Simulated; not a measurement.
Energy ranking of Sn3TeO2 structures

The calculation used DFT PBE, scalar-relativistic, plane waves, PAW. Settings: cutoff 420 eV, Γ-centred meshes spaced at most about 0.3 Å⁻¹, and about 0.25 Å⁻¹ or finer for metals (2π included), Gaussian smearing. No spin polarisation.

The zero of energy is the elements' standard structures at the same level (O₂ as a molecule); no fitted shifts are applied. The references include grey tin.

Temperature and zero-point effects are left out. The comparison covers the computed candidates alone. Weakly bound directions are ill-defined at this level, which has no dispersion term (P4/mmm), and this can change margins and order among such cells. Spin–orbit coupling, which can matter for Te, is left out. The zero gap of P6/mmm at 21.3 Å³/atom may come from the functional, which often closes small gaps. The reference form of Te is held partly by dispersion forces, which this level lacks.

Invented guesses were relaxed alike, and ends that match in structure were merged. ΔE counts from the first row. Coordination counts O or Te atoms around Sn (for each partner element, those within 1.25 times its shortest distance or 1.15 times the sum of covalent radii, where it is the nearest in units of that sum or under 1.3; the shortest distance is added where it exceeds 1.18 times the sum of covalent radii; a slash parts the counts of unlike sites). The ends were matched against large subsets of the Crystallography Open Database and the Materials Project, so a missing match doesn't prove that a structure is unreported.

```json
{"#": "1", "reached from": "YSi2Ru3 type (P6/mmm)", "type and space group": "P6/mmm (No. 191)", "atoms": "6", "Å³/atom": "21.3", "coordination": "Sn 4 from 2.5 Å", "ΔE (meV/atom)": "0", "gap on mesh (eV)": "0.00", "in databases": "no match"}
{"#": "2", "reached from": "random cell", "type and space group": "P6/mmm (No. 191)", "atoms": "6", "Å³/atom": "24.7", "coordination": "Sn 2", "ΔE (meV/atom)": "18", "gap on mesh (eV)": "0.00", "in databases": "no match"}
{"#": "3", "reached from": "Al3Ni2Pt type (P4/mmm)", "type and space group": "P4/mmm (No. 123)", "atoms": "6", "Å³/atom": "22.1", "coordination": "Sn 4/8 from 3.5 Å", "ΔE (meV/atom)": "33", "gap on mesh (eV)": "0.00", "in databases": "no match"}
{"#": "4", "reached from": "Ce2CoSi3 type (P-6m2)", "type and space group": "P-6m2 (No. 187)", "atoms": "6", "Å³/atom": "24.8", "coordination": "Sn 2/3/6 from 3.1 Å", "ΔE (meV/atom)": "480", "gap on mesh (eV)": "0.00", "in databases": "no match"}
```

The lowest: Space group P6/mmm (No. 191), hexagonal, a = 6.635 Å, c = 3.356 Å. Sn is surrounded by 4 O at 2.55 Å, 6 Sn at 3.32–3.36 Å and 4 Te at 3.72 Å; Te is surrounded by 2 Te at 3.36 Å, 12 Sn at 3.72 Å and 6 O at 3.83 Å; O is surrounded by 6 Sn at 2.55 Å, 2 O at 3.36 Å, 3 Te at 3.83 Å and 3 O at 3.83 Å. Its energy over the elements is −0.43 eV/atom. Whether it is stable depends on the other phases of the system, which aren't compared here. An observed structure of this formula, if there is one, may be missing.

```cif
data_structure
_symmetry_space_group_name_H-M 'P 1'
_symmetry_Int_Tables_number 1
_cell_length_a 6.6349
_cell_length_b 6.6349
_cell_length_c 3.3556
_cell_angle_alpha 90.000
_cell_angle_beta 90.000
_cell_angle_gamma 120.000
_cell_volume 127.93
loop_
_atom_site_label
_atom_site_type_symbol
_atom_site_fract_x
_atom_site_fract_y
_atom_site_fract_z
_atom_site_occupancy
Sn1 Sn 0.50000 0.50000 0.50000 1
Sn2 Sn 0.50000 0.00000 0.50000 1
Sn3 Sn 0.00000 0.50000 0.50000 1
Te1 Te 0.00000 0.00000 0.00000 1
O1 O 0.66667 0.33333 0.00000 1
O2 O 0.33333 0.66667 0.00000 1
```

The second: Space group P6/mmm (No. 191), hexagonal, a = 7.467 Å, c = 3.075 Å. Sn has 2 O at 2.16 Å; around Te lie 2 Te at 3.07 Å; O is surrounded by 3 Sn at 2.16 Å. Counting O or Te atoms around Sn, the first has Sn 4 from 2.5 Å and the second has Sn 2. Cells relaxed within their symmetry can be saddle points.

```
CELL_PARAMETERS angstrom
7.46658 0.00000 0.00000
-3.73329 6.46624 0.00000
0.00000 0.00000 3.07498
ATOMIC_POSITIONS crystal
Sn 0.50000 0.00000 0.00000
Sn 0.00000 0.50000 0.00000
Sn 0.50000 0.50000 0.00000
Te 0.00000 0.00000 0.50000
O 0.33333 0.66667 0.00000
O 0.66667 0.33333 0.00000
```

Some structure types and database cells were kept out of the candidates from the start, so a known form may be missing.
